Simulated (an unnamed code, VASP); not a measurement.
## Fe in VASP and in the unnamed code

```xyz
1
Lattice="2.2661 0.0000 0.0000 0.0000 2.2661 0.0000 0.0000 0.0000 2.2661" Properties=species:S:1:pos:R:3 pbc="T T T"
Fe    0.0000    0.0000    0.0000
```

Alike in both runs: task single point; functional PBEsol; k mesh 16 × 16 × 16; occupations fermi-dirac, width 0.1 eV; no spin polarisation.

|  | VASP | unnamed code |
| --- | --- | --- |
| version | VASP 6.6.1 | unnamed code |
| potentials or method | VASP PAW PBE potentials, release 64 (Fe) | plane waves (420 eV) with PAW, scalar-relativistic |
| plane-wave cutoff (eV) | 520 | 420 |
| valence electrons in the cell | 8 | 16 |

VASP gave:

```
pressure (GPa) : -8.9
```

Task: Estimate the unnamed code's values.

Result: Pressure (GPa): -8.3.

The functional is the same, so the differences come from potentials, cutoffs and numerics. The two sets of potentials don't hold the same shells in valence. The unnamed code warned: «pseudo_functional_mismatch».

Caveats: the PAW data sets were made with another functional, which shifts forces and pressure a little (VASP); the run has no spin polarisation. Spin polarisation is off, so any magnetic state and its effect on volume and gap are missing.

How long it took:

- unnamed code: 1.2 s of wall time on 2 threads of an Intel Xeon Platinum 8175M (Skylake/Cascade Lake).

Each time is that of a single run on a shared host, so it is rough. A run may also have computed things that aren't shown. The unnamed code was a development build. These times show the scale of the cost.
